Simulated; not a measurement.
All cells: G0W0@PBE, full frequency by contour deformation, hard PAW set made for 700 eV, band sums completed; response cutoff 200 eV, empty bands to 110 eV before completion, primitive cells on a 4×4×4 mesh, no spin-orbit coupling. Band edges are those of the mesh. The build that completes the sums treats q → 0 its own way. The mesh is coarse, the sums aren't at the basis limit and many cells are compressed or hypothetical, so the values aren't those of the ambient crystals.

(1) Order these cells by the G0W0 gap between the Kohn-Sham band edges, smallest first.
A.
```yaml
crystal:
  lattice:
    - [0.00000, 2.85640, 2.85640]
    - [2.85640, 0.00000, 2.85640]
    - [2.85640, 2.85640, 0.00000]
  atoms:
    - { symbol: Ca, position: [0.00000, 0.00000, 0.00000] }
    - { symbol: Se, position: [0.50000, 0.50000, 0.50000] }
```
B.
```
CELL_PARAMETERS angstrom
0.00000 2.03133 2.03133
2.03133 0.00000 2.03133
2.03133 2.03133 0.00000
ATOMIC_POSITIONS crystal
Mg 0.00000 0.00000 0.00000
O 0.50000 0.50000 0.50000
```
C.
```
CELL_PARAMETERS angstrom
0.00000 2.80000 2.80000
2.80000 0.00000 2.80000
2.80000 2.80000 0.00000
ATOMIC_POSITIONS crystal
Al 0.00000 0.00000 0.00000
As 0.25000 0.25000 0.25000
```
D.
```
CELL_PARAMETERS angstrom
0.00000 2.10370 2.10370
2.10370 0.00000 2.10370
2.10370 2.10370 0.00000
ATOMIC_POSITIONS crystal
Si 0.00000 0.00000 0.00000
C 0.25000 0.25000 0.25000
```
E.
```yaml
crystal:
  lattice:
    - [1.35100, 0.78000, 4.56767]
    - [-1.35100, 0.78000, 4.56767]
    - [0.00000, -1.56000, 4.56767]
  atoms:
    - { symbol: Al, position: [0.00000, 0.00000, 0.00000] }
    - { symbol: Li, position: [0.50000, 0.50000, 0.50000] }
    - { symbol: O, position: [0.25000, 0.25000, 0.25000] }
    - { symbol: O, position: [0.75000, 0.75000, 0.75000] }
```

## Answers

(1) C (2.16 eV), D (2.30 eV), A (3.35 eV), B (8.97 eV), E (9.83 eV).

This ran on a trial build of the method. Model cells at fixed atoms, which needn't be the relaxed known crystals. The mesh overscreens AlAs strongly, which shrinks the G0W0 correction.
